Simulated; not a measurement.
Computed with an electronic-structure code, DFT PBE, scalar-relativistic, plane waves, PAW. Settings: cutoff 420 eV, Γ-centred meshes spaced at most about 0.3 Å⁻¹ (2π included), Gaussian smearing. Spin is collinear in cells that carry moments; the others ran without spin or lost their moments.

All energies are static (0 K, no zero-point motion).

Two forms of RuBr4 were relaxed alike.

A. (opposed moments near 1.1 μB on the magnetic atoms; signs in the order of the file + − 0 0 0 0 0 0 0 0)

```xyz
10
Lattice="4.4259 -5.1347 0.0000 4.4259 5.1347 0.0000 0.0000 0.0000 7.5164" Properties=species:S:1:pos:R:3 pbc="T T T"
Ru    0.0000    0.0000    0.0000
Ru    0.0000    0.0000    3.7582
Br    4.4259    3.4232    1.8791
Br    4.4259   -3.4232    1.8791
Br    4.4259    3.4232    5.6373
Br    4.4259   -3.4232    5.6373
Br    2.4172    0.0000    0.0000
Br    6.4347    0.0000    0.0000
Br    2.4172    0.0000    3.7582
Br    6.4347    0.0000    3.7582
```

B. (no moments)

```xyz
5
Lattice="-4.0398 4.0398 4.0398 4.0398 -4.0398 4.0398 4.0398 4.0398 -4.0398" Properties=species:S:1:pos:R:3 pbc="T T T"
Ru    0.0000    0.0000    0.0000
Br    1.3437    1.3437    1.3437
Br   -2.6961    2.6961    2.6961
Br    2.6961    2.6961   -2.6961
Br    2.6961   -2.6961    2.6961
```

Question: Which form is favoured at zero pressure, and by what margin per atom?

Answer: A is lower, by 161 meV/atom. A has space group Cmmm (No. 65), 34.2 Å³/atom and a gap of 0.42 eV on its mesh; B has space group I-43m (No. 217), 52.7 Å³/atom and a gap of 0.72 eV. Counting Br atoms around Ru (those within 1.25 times the shortest such distance or 1.15 times the sum of covalent radii), A has Ru 6 and B has Ru 4. Their magnetic states differ too, which can make part of the margin. Both come from invented guesses.

No dispersion correction is applied, so the spacing and binding between layers, chains or molecules are poorly described (Cmmm, I-43m), and this can change margins and order among such cells. Kohn–Sham gaps at this level usually fall short of measured ones. The magnetic state reached may not be the lowest. Cells relaxed within their symmetry can be saddle points. Some structure types and database cells were kept out of the candidates from the start, so a known form may be missing.
